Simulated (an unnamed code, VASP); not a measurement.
# Fe in VASP and in the unnamed code

```
Fe
1.0
     0.00000    1.76891    1.76891
     1.76891    0.00000    1.76891
     1.76891    1.76891    0.00000
Fe
1
Direct
  0.00000 0.00000 0.00000
```

Alike in both runs: task single point; functional PBEsol; k mesh 18 × 18 × 18; occupations fermi-dirac, width 0.1 eV; no spin polarisation.

```csv
,VASP,unnamed code
version,VASP 6.6.1,unnamed code
potentials or method,"VASP PAW PBE potentials, release 64 (Fe)","plane waves (420 eV) with PAW, scalar-relativistic"
plane-wave cutoff (eV),520,420
valence electrons in the cell,8,16
```

|  | VASP | unnamed code | unnamed code less VASP |
| --- | --- | --- | --- |
| pressure (GPa) | -27.6 | -27.6 | +0.02 |

With one functional, cell and mesh, what is left measures potentials, basis and numerics. The two sets of potentials don't hold the same shells in valence. The unnamed code warned: «pseudo_functional_mismatch».

Caveats: so large a pressure means that the cell lies far from this level's equilibrium, or that cutoff or potentials fall short (VASP); the potentials were made for another functional, which shifts forces and pressure (VASP); the run has no spin polarisation. Spin polarisation is off, so any magnetic state and its effect on volume and gap are missing.
